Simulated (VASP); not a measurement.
# Mg2Si in VASP: a series of runs, part 2 of 2

VASP 6.6.1. Earlier steps stand in the parts before.

## 3. Relaxation of the atoms, PBE

File INCAR:

```
PREC = Accurate
ENCUT = 520
EDIFF = 1E-6
ISMEAR = 0
SIGMA = 0.03
LREAL = F
LASPH = T
NELM = 120
ALGO = Normal
ISIF = 2
LWAVE = F
LCHARG = F
LDIPOL = T
IDIPOL = 3
DIPOL = 0.5 0.5 0.500
GGA = PE
IBRION = 2
NSW = 90
EDIFFG = -0.01
KPAR = 8
```

File KPOINTS:

```
regular mesh
0
Gamma
  7 7 1
```

File POSCAR:

```
Mg2Si
1.0
    4.4967607000      0.0000000000      0.0000000000
   -2.2483804000      3.8943090000      0.0000000000
    0.0000000000      0.0000000000     37.8652562200
Mg Si
14 7
Direct
    0.0000000000      0.0000000000      0.1848660400
    0.3333330000      0.6666670000      0.2333479800
    0.6666670000      0.3333330000      0.2818299300
    0.0000000000      0.0000000000      0.3303118700
    0.3333330000      0.6666670000      0.3787938100
    0.6666670000      0.3333330000      0.4272757600
    0.0000000000      0.0000000000      0.4757603500
    0.3333330000      0.6666670000      0.5242423000
    0.6666670000      0.3333330000      0.5727242400
    1.0000000000      1.0000000000      0.6212061900
    0.3333330000      0.6666670000      0.6696881300
    0.6666670000      0.3333330000      0.7181700700
    0.0000000000      0.0000000000      0.7666520200
    0.3333330000      0.6666670000      0.8151339600
    0.6666670000      0.3333330000      0.2091056900
    0.3333330000      0.6666670000      0.3060722300
    0.0000000000      0.0000000000      0.4030361100
    0.6666670000      0.3333330000      0.5000000000
    0.3333330000      0.6666670000      0.5969638900
    0.0000000000      0.0000000000      0.6939304300
    0.6666670000      0.3333330000      0.7908943100
```

Potentials or basis: VASP PAW PBE potentials, release 64 (Mg, Si).

Run with:

```bash
$ cat potpaw_PBE.64/Mg/POTCAR potpaw_PBE.64/Si/POTCAR > POTCAR
$ mpirun -np 8 vasp_std > vasp.out
```

OUTCAR:

```text
PREC = Accurate
   ENCUT = 520
   EDIFF = 1E-6
   ISMEAR = 0
   LREAL = F
   LASPH = T
   NELM = 120
   ISIF = 2
   GGA = PE
   IBRION = 2
   NSW = 90
   EDIFFG = -0.01

 ion  position               nearest neighbor table
   1  0.000  0.000  0.185-  15 2.75  15 2.75  15 2.75   2 3.18   2 3.18   2 3.18
   2  0.333  0.667  0.233-  15 2.75  15 2.75  15 2.75  16 2.75   1 3.18   3 3.18   3 3.18   1 3.18
                             1 3.18   3 3.18
   3  0.667  0.333  0.282-  16 2.75  16 2.75  16 2.75  15 2.75   4 3.18   2 3.18   2 3.18   4 3.18
                             4 3.18   2 3.18
   4  0.000  0.000  0.330-  16 2.75  16 2.75  16 2.75  17 2.75   5 3.18   3 3.18   5 3.18   3 3.18
                             5 3.18   3 3.18
   5  0.333  0.667  0.379-  16 2.75  17 2.75  17 2.75  17 2.75   4 3.18   6 3.18   6 3.18   4 3.18
                             4 3.18   6 3.18
   6  0.667  0.333  0.427-  17 2.75  17 2.75  17 2.75  18 2.75   5 3.18   5 3.18   5 3.18   7 3.18
                             7 3.18   7 3.18
   7  0.000  0.000  0.476-  18 2.75  18 2.75  18 2.75  17 2.75   8 3.18   8 3.18   8 3.18   6 3.18
                             6 3.18   6 3.18
   8  0.333  0.667  0.524-  19 2.75  18 2.75  18 2.75  18 2.75   9 3.18   9 3.18   7 3.18   7 3.18
                             7 3.18   9 3.18
   9  0.667  0.333  0.573-  19 2.75  19 2.75  19 2.75  18 2.75   8 3.18   8 3.18  10 3.18  10 3.18
                            10 3.18   8 3.18
  10  0.000  0.000  0.621-  19 2.75  19 2.75  19 2.75  20 2.75  11 3.18   9 3.18  11 3.18  11 3.18
                             9 3.18   9 3.18
  11  0.333  0.667  0.670-  20 2.75  20 2.75  20 2.75  19 2.75  12 3.18  12 3.18  10 3.18  10 3.18
[... 509 lines left out ...]

 number of electron      55.9999998 magnetization

 dipolmoment           0.000000      0.000000      0.002271 electrons x Angstroem

 Free energy of the ion-electron system (eV)
  ---------------------------------------------------
  ext. energy  EPLUGINS =         0.00000000
  ---------------------------------------------------
  free energy    TOTEN  =       -61.08949865 eV

  energy without entropy =      -61.08949865  energy(sigma->0) =      -61.08949865

 E-fermi :   1.5305     XC(G=0):  -6.3488

 val. band max:        1.3890839441   @ k =   0.0000   0.0000   0.0000
 cond. band min:       1.8063671220   @ k =   0.4286   0.0000   0.0000
 fundamental gap:      0.4172831778
 Fermi energy:         1.5304827266

 k-point     1 :       0.0000    0.0000    0.0000
  band No.  band energies     occupation
      1      -7.6199      2.00000
      2      -7.5110      2.00000
      3      -7.3277      2.00000
      4      -7.0848      2.00000
      5      -6.8037      2.00000
      6      -6.5307      2.00000
[... 325 lines left out ...]
     38       4.5432      0.00000
     39       4.8314      0.00000

------------------------ aborting loop because EDIFF is reached ----------------------------------------

 vacuum level on the upper side and lower side of the slab       (xc-potential included)         0.004        -0.019

  FORCE on cell =-STRESS in cart. coord.  units (eV):
  Direction    XX          YY          ZZ          XY          YZ          ZX
  --------------------------------------------------------------------------------------
  -------------------------------------------------------------------------------------
  Total       -1.1298345     -1.1298345     -0.5089542      0.0000000      0.0000000     -0.0000000
  in kB       -2.7299477     -2.7299477     -1.2297538      0.0000000      0.0000000     -0.0000000
  external PRESSURE =      -2.2298830 kB  Pullay stress =       0.0000000 kB
[... 36 lines left out ...]
  FREE ENERGIE OF THE ION-ELECTRON SYSTEM (eV)
  ---------------------------------------------------
  free  energy   TOTEN  =       -61.0894986520 eV

  energy  without entropy=      -61.0894986520  energy(sigma->0) =      -61.08949865

 reached required accuracy - stopping structural energy minimisation

 vacuum level on the upper side and lower side of the slab         4.633         4.609
```

OSZICAR:

```text
N       E                     dE             d eps       ncg     rms          rms(c)
DAV:   1     0.161135284505E+03    0.16114E+03   -0.17422E+04   624   0.105E+03
DAV:   2    -0.470046600520E+02   -0.20814E+03   -0.19834E+03   812   0.150E+02
DAV:   3    -0.651432436624E+02   -0.18139E+02   -0.17886E+02   800   0.407E+01
DAV:   4    -0.659140310709E+02   -0.77079E+00   -0.76907E+00   913   0.961E+00
[... 127 lines left out ...]
  12 F= -.61089428E+02 E0= -.61089428E+02  d E =-.309548E-03
       N       E                     dE             d eps       ncg     rms          rms(c)
DAV:   1    -0.610894931257E+02   -0.64849E-04   -0.13947E-03   624   0.134E-01    0.888E-03
DAV:   2    -0.610894985895E+02   -0.54638E-05   -0.83124E-05   752   0.347E-02    0.464E-03
DAV:   3    -0.610894986520E+02   -0.62500E-07   -0.36535E-06   747   0.803E-03
  13 F= -.61089499E+02 E0= -.61089499E+02  d E =-.706269E-04
```

Run time: 11 min. Hardware: 8 MPI ranks of Intel Xeon Platinum 8488C (Sapphire Rapids), shared host; peak memory 0.92 GiB.

What came out:

```yaml
Free_energy: -61.0895 eV
Energy_gained_by_relaxing: 6.3 meV/atom
Ionic_steps: 13
Largest_force_after_relaxing: 0.005 eV/Å
Band_gap_on_the_k_mesh: 0.42 eV, indirect (least direct gap 1.12 eV)
```

Forces in eV/Å, atoms in the order of the input:
```
Mg   0.000  0.000  0.004
Mg   0.000  0.000  0.004
Mg   0.000  0.000  0.004
Mg   0.000  0.000  0.005
Mg   0.000  0.000  0.002
Mg   0.000  0.000  0.004
Mg   0.000  0.000  0.004
Mg   0.000  0.000 -0.004
Mg   0.000  0.000 -0.004
Mg   0.000  0.000 -0.002
Mg   0.000  0.000 -0.005
Mg   0.000  0.000 -0.004
Mg   0.000  0.000 -0.004
Mg   0.000  0.000 -0.004
Si   0.000  0.000  0.002
Si   0.000  0.000  0.004
Si   0.000  0.000  0.005
Si   0.000  0.000  0.000
Si   0.000  0.000 -0.005
Si   0.000  0.000 -0.004
Si   0.000  0.000 -0.002
```

Step by step:
| step | energy change (eV) | largest force (eV/Å) | pressure (GPa) |
| --- | --- | --- | --- |
| 1 | 0.0000 | 0.5598 | -0.42 |
| 2 | -0.0482 | 0.4479 | -0.40 |
| 3 | -0.1156 | 0.1575 | -0.34 |
| 4 | -0.1163 | 0.1688 | -0.34 |
| 5 | -0.1232 | 0.1088 | -0.32 |
| 6 | -0.1286 | 0.0808 | -0.28 |
| 7 | -0.1304 | 0.0321 | -0.26 |
| 8 | -0.1307 | 0.0480 | -0.25 |
| 9 | -0.1314 | 0.0161 | -0.24 |
| 10 | -0.1316 | 0.0207 | -0.24 |
| 11 | -0.1318 | 0.0115 | -0.23 |
| 12 | -0.1319 | 0.0115 | -0.23 |
| 13 | -0.1319 | 0.0050 | -0.22 |

Final structure:
```yaml
crystal:
  lattice:
    - [4.49676, 0.00000, 0.00000]
    - [-2.24838, 3.89431, 0.00000]
    - [0.00000, 0.00000, 37.86526]
  atoms:
    - { symbol: Mg, position: [0.00000, 0.00000, 0.18943] }
    - { symbol: Mg, position: [0.33333, 0.66667, 0.23348] }
    - { symbol: Mg, position: [0.66667, 0.33333, 0.28094] }
    - { symbol: Mg, position: [0.00000, 0.00000, 0.32992] }
    - { symbol: Mg, position: [0.33333, 0.66667, 0.37853] }
    - { symbol: Mg, position: [0.66667, 0.33333, 0.42710] }
    - { symbol: Mg, position: [0.00000, 0.00000, 0.47566] }
    - { symbol: Mg, position: [0.33333, 0.66667, 0.52434] }
    - { symbol: Mg, position: [0.66667, 0.33333, 0.57290] }
    - { symbol: Mg, position: [0.00000, 0.00000, 0.62147] }
    - { symbol: Mg, position: [0.33333, 0.66667, 0.67008] }
    - { symbol: Mg, position: [0.66667, 0.33333, 0.71906] }
    - { symbol: Mg, position: [0.00000, 0.00000, 0.76652] }
    - { symbol: Mg, position: [0.33333, 0.66667, 0.81057] }
    - { symbol: Si, position: [0.66667, 0.33333, 0.20702] }
    - { symbol: Si, position: [0.33333, 0.66667, 0.30577] }
    - { symbol: Si, position: [0.00000, 0.00000, 0.40280] }
    - { symbol: Si, position: [0.66667, 0.33333, 0.50000] }
    - { symbol: Si, position: [0.33333, 0.66667, 0.59720] }
    - { symbol: Si, position: [0.00000, 0.00000, 0.69423] }
    - { symbol: Si, position: [0.66667, 0.33333, 0.79298] }
```
